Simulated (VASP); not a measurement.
Set up this calculation in VASP 6.6.1, as the native input.

```
Task                   : relaxation of cell and atoms
Functional             : LDA
Potentials or basis    : VASP PAW LDA potentials, release 64 (Pd)
Cutoff                 : 520 eV
k mesh                 : 20 × 20 × 4
Occupations            : methfessel-paxton, width 0.1 eV
Spin                   : no spin polarisation
Dipole correction      : no
Further INCAR settings : ALGO = Fast; EDIFF = 1e-06; IBRION = 2; EDIFFG = -0.01; NSW = 90; ISIF = 3
```

The structure of Pd (an interface model) lies in POSCAR:

```
Pd
1.0
    2.7151203200      0.0000000000      0.0000000000
   -1.3575602100      2.3513632300      0.0000000000
    0.0000000000      0.0000000000     24.3857516700
Pd
11
Direct
    0.0000000000      0.0000000000      0.0000000000
    0.3333330000      0.6666670000      0.0909090900
    0.6666670000      0.3333330000      0.1818181700
    0.0000000000      0.0000000000      0.2727272600
    0.3333330000      0.6666670000      0.3636363500
    0.6666670000      0.3333330000      0.4545454400
    0.0000000000      0.0000000000      0.5454545200
    0.3333330000      0.6666670000      0.6363636100
    0.6666670000      0.3333330000      0.7272727000
    0.0000000000      0.0000000000      0.8181817800
    0.3333330000      0.6666670000      0.9090908700
```

The cell was built by a generator and needn't be a form met in nature.

These files were run (other wordings do the same):

INCAR

```
SYSTEM = Pd
PREC     = Accurate       ! precision mode
ENCUT    = 520            ! plane-wave cutoff, eV
EDIFF    = 1E-6           ! SCF threshold, eV
ISMEAR   = 1              ! smearing method
SIGMA    = 0.1            ! smearing width, eV
LREAL    = .FALSE.        ! projectors in reciprocal space
LASPH    = .TRUE.         ! aspherical terms in the spheres
NELM     = 120            ! most SCF steps
ALGO     = Fast           ! electronic algorithm
ISIF     = 3              ! what is computed and relaxed
LWAVE    = .FALSE.        ! write WAVECAR
LCHARG   = .FALSE.        ! write CHGCAR
GGA      = CA             ! functional
IBRION   = 2              ! ionic algorithm
NSW      = 90             ! ionic steps
EDIFFG   = -0.01          ! ionic threshold
LATTICE_CONSTRAINTS= .FALSE. .FALSE. .TRUE.
KPAR     = 4
```

KPOINTS

```
regular mesh
0
G
  20 20 4
  0 0 0
```

Potentials or basis: VASP PAW LDA potentials, release 64 (Pd).

Launch:

```console
$ cat potpaw_LDA.64/Pd/POTCAR > POTCAR
$ mpirun -np 4 vasp_std > vasp.out
```

Results of the run:

- Relaxed volume: 14.17 Å³/atom
- Relaxed cell: a = 2.715 Å, b = 2.715 Å, c = 24.422 Å, α = 90.00°, β = 90.00°, γ = 120.00°
- Space group after relaxing (to 0.05 Å): P-3m1 (No. 164)
- Energy gained by relaxing: 0.2 meV/atom
- Ionic steps: 13
- Pressure after relaxing: -0.2 GPa
- Largest force after relaxing: 0.007 eV/Å
- Band gap on the k mesh: none (metal or under the smearing width)

It took 38 min on 4 MPI ranks on Intel(R) Xeon(R) 6975P-C (Granite Rapids), on a shared host, peak memory 1 GiB a rank.
